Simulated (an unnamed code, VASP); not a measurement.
# InGaN2 in VASP and in the unnamed code

```
In Ga N
1.0
     3.36700    0.00000    0.00000
    -1.68350    2.91591    0.00000
     0.00000    0.00000   10.88800
In Ga N
2 2 4
Direct
  0.33333 0.66667 0.00000
  0.66667 0.33333 0.25000
  0.33333 0.66667 0.50000
  0.66667 0.33333 0.75000
  0.33333 0.66667 0.18850
  0.33333 0.66667 0.68850
  0.66667 0.33333 0.43850
  0.66667 0.33333 0.93850
```

The cell comes from a database or a generator and needn't be the stable form of this composition.

Alike in both runs: task relaxation of cell and atoms; functional PBE; k mesh 6 × 6 × 2; occupations gaussian, width 0.1 eV; no spin polarisation.

|  | VASP | unnamed code |
| --- | --- | --- |
| version | VASP 6.6.1 | unnamed code |
| potentials or method | VASP PAW PBE potentials, release 64 (In_d, Ga_d, N) | scalar-relativistic, plane waves, PAW |
| plane-wave cutoff (eV) | 600 | 420 |
| valence electrons in the cell | 72 | 72 |

```tsv
	VASP	unnamed code	unnamed code less VASP
gap on the k mesh at the Fermi level, each at its own relaxed structure (eV)	0.14	0.15	+0.014
relaxed volume (Å³/atom)	13.90	13.88	-0.025
relaxed cell length with the largest relative difference (Å)	3.398	3.395	-0.0029
energy change over the relaxation (meV/atom)	-89	-89	+0.1
```

Caveats: spin-orbit coupling is left out, which moves the levels of the heavy elements.

How long it took:

- unnamed code: 5 s of wall time on 4 threads of an Intel Xeon 6975P-C (Granite Rapids), started by `dft run input.yaml --threads 4 --pin off --max-ram 12288MiB --backend cpu --events-out ev --progress --plain --runs-dir out`.

Each time is that of a single run on a host shared with other jobs, which can slow it. The unnamed code's time covers its whole relaxation, of 6 steps. The unnamed code was a development build.
